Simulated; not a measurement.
All numbers below come from DFT PBE, scalar-relativistic, plane waves, PAW. Cutoff 420 eV, Γ-centred 16×16×8 mesh (3-atom cell), Gaussian smearing of 0.10 eV, no spin polarisation.

The zero of energy is the elements' standard structures at the same level (F₂ as a molecule); no fitted shifts are applied.

Q: Propose a candidate for a tetragonal metal made of Ag and F, with a formation energy near −0.66 eV/atom and about 17 Å³ per atom, in a cell of 3 atoms. Its symmetry should be P-4m2 (No. 115).

A: Ag₂F, space group P-4m2 (No. 115). Around Ag lie 2 F at 2.36 Å and 8 Ag at 2.88–2.98 Å; F is surrounded by 4 Ag at 2.36 Å and 4 F at 2.98 Å.

```cif
data_structure
_symmetry_space_group_name_H-M 'P-4m2'
_symmetry_Int_Tables_number 115
_cell_length_a 2.9830
_cell_length_b 2.9830
_cell_length_c 5.6359
_cell_angle_alpha 90.000
_cell_angle_beta 90.000
_cell_angle_gamma 90.000
_cell_volume 50.15
loop_
_atom_site_label
_atom_site_type_symbol
_atom_site_symmetry_multiplicity
_atom_site_Wyckoff_symbol
_atom_site_fract_x
_atom_site_fract_y
_atom_site_fract_z
_atom_site_occupancy
Ag1 Ag 2 g 0.50000 0.00000 0.67439 1
F1 F 1 a 0.00000 0.00000 0.00000 1
```

* Volume per atom: 16.72 Å³
* Density: 7.77 g/cm³
* Formation energy: −0.66 eV/atom
* Gap on the 16×16×8 mesh of the 3-atom cell: 0 eV (a metal)

The structure comes from a generated guess, relaxed at this level; another structure or a mixture of phases may lie lower. Other answers may fit too; this one was computed.

An odd number of electrons in the primitive cell allows no gap without spin; a larger cell or a magnetic state could open one. Symmetry constrained the relaxation, so the result can be a saddle point.

Wall-clock times with 3 atoms in the input, where recorded: PBE single point, 3 s; PBE cell relaxation (2 runs), 82 to 88 s each. They ran on one thread of Intel Xeon Platinum 8375C (Ice Lake). Launch command: `dft run input.yaml --threads 1 --pin off --max-ram 2048MiB --backend cpu --events-out ev --progress --plain --runs-dir out`. The times give a sense of scale, and aren't a controlled comparison. The hosts were shared, and the program was a development build.
